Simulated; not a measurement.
All numbers below come from DFT PBE, scalar-relativistic, plane waves, PAW. All cells share a 420 eV cutoff and Γ-centred k meshes spaced at most about 0.3 Å⁻¹ (2π included). No spin polarisation.

These are static total energies at zero pressure.

Compare these two cells of BeS₂, each relaxed at this level.

A. Space group Pa-3 (No. 205), cubic, a = 5.544 Å. Be has 6 S at 2.33 Å; around S lie 1 S at 2.08 Å and 3 Be at 2.33 Å.

B. Space group P-42_1m (No. 113), tetragonal, a = 4.676 Å, c = 5.891 Å. Be has 4 S at 2.10 Å; S has 2 Be at 2.10 Å and 1 S at 2.11 Å.

Problem. Which would you expect to be lower, and how large is the difference?

Solution. B is lower, by 175 meV/atom. A has the pyrite type, space group Pa-3 (No. 205), 14.2 Å³/atom and a gap of 1.48 eV on its mesh; B has space group P-42_1m (No. 113), 21.5 Å³/atom and a gap of 2.41 eV. Counting S atoms around Be (those within 1.25 times the shortest such distance or 1.15 times the sum of covalent radii), A has Be 6 and B has Be 4. A and B both hold S–S pairs. Both come from invented guesses.

Weakly bound directions are ill-defined at this level, which has no dispersion term (P-42_1m), and this can change margins and order among such cells. Kohn–Sham gaps at this level usually fall short of measured ones. Cells relaxed within their symmetry can be saddle points.
